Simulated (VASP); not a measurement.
The system is GaAs.

```
CELL_PARAMETERS angstrom
-0.10608 2.84146 2.84146
2.84146 -0.10608 2.84146
2.84146 2.84146 -0.10608
ATOMIC_POSITIONS crystal
Ga 0.99780 0.99780 0.99780
As 0.25220 0.25220 0.25220
```

The cell was built by a generator and needn't be a form met in nature.

The cell isn't the ideal one: epitaxial_111 strain +4.0%.

Base run:

| Property | Result |
| --- | --- |
| Program | VASP 6.6.1 |
| Functional | r2SCAN |
| Potentials or basis | VASP PAW PBE potentials, release 64 (Ga_d, As) |
| Cutoff | 520 eV |
| k mesh | 8 × 8 × 8 |
| Occupations | fermi-dirac, width 0.02 eV |
| Spin | no spin polarisation |

Its results: band gap on the k mesh 0.35 eV, direct; pressure -3.8 GPa; largest force 0.008 eV/Å.

Problem. The run is repeated on the same cell with these changes: functional from r2SCAN to PBE. What comes out?

Solution. Band gap on the k mesh 0.31 eV, indirect (least direct gap 0.36 eV); pressure -1.0 GPa; largest force 0.057 eV/Å.

Caveats: the PAW data sets were made with another functional, which shifts forces and pressure a little (some runs).

A k mesh can miss the band edges.

Wall-clock times with 2 atoms in the input: PBE single point, 34 s; r2SCAN single point, 1.8 min. They ran on one MPI rank of Intel Xeon Platinum 8559C (Emerald Rapids). Launch command: `mpirun -np 1 vasp_std > vasp.out`. This isn't a like-for-like benchmark. The hosts were shared with other jobs.
